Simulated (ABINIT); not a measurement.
TiAs:

```xyz
2
Lattice="1.8269 -2.4282 0.0000 1.8269 2.4282 0.0000 0.0000 0.0000 3.5422" Properties=species:S:1:pos:R:3 pbc="T T T"
Ti    0.0000    0.0000    0.0000
As    1.8269    0.0000    1.7711
```

The cell was built by a generator and needn't be a form met in nature.

- Program: ABINIT 10.8.3 (patched build)
- Task: single point
- Functional: PBE
- Potentials or basis: JTH PAW PBE v2.0
- Cutoff: 408 eV
- k mesh: 9 × 9 × 8
- Occupations: fermi-dirac, width 0.05 eV
- Spin: no spin polarisation

On this cell: pressure 6.8 GPa; largest force under 0.003 eV/Å; band gap on the k mesh none (metal or under the smearing width).

The same run follows on a disturbed copy (atoms moved at random, drawn with an rms of 0.05 Å):

```
Ti As
1.0
     1.82687   -2.42817    0.00000
     1.82687    2.42817    0.00000
     0.00000    0.00000    3.54223
Ti As
1 1
Cartesian
  0.0114 -0.0107 0.0626
  1.7949 0.0224 1.7491
```

Problem. What changes?

Solution. The energy (extrapolated to zero smearing) moves by +22.9 meV/atom; pressure 7.6 GPa; largest force 0.979 eV/Å; band gap on the k mesh none (metal or under the smearing width).

Forces on the atoms (eV/Å):
```
Ti  -0.453 -0.053 -0.867
As   0.453  0.053  0.867
```

Stress tensor (GPa, compression positive):
```
 8.18  0.04  0.84
 0.04  7.34 -0.09
 0.84 -0.09  7.28
```

Of two timed runs behind this (PBE single point; inputs of 2 atoms), the shorter took 51 s of wall time and the longer 2.1 min, on one thread of Arm Neoverse V1. Launch command: `abinit run.abi > log 2>&1`. The hosts were shared with other jobs.
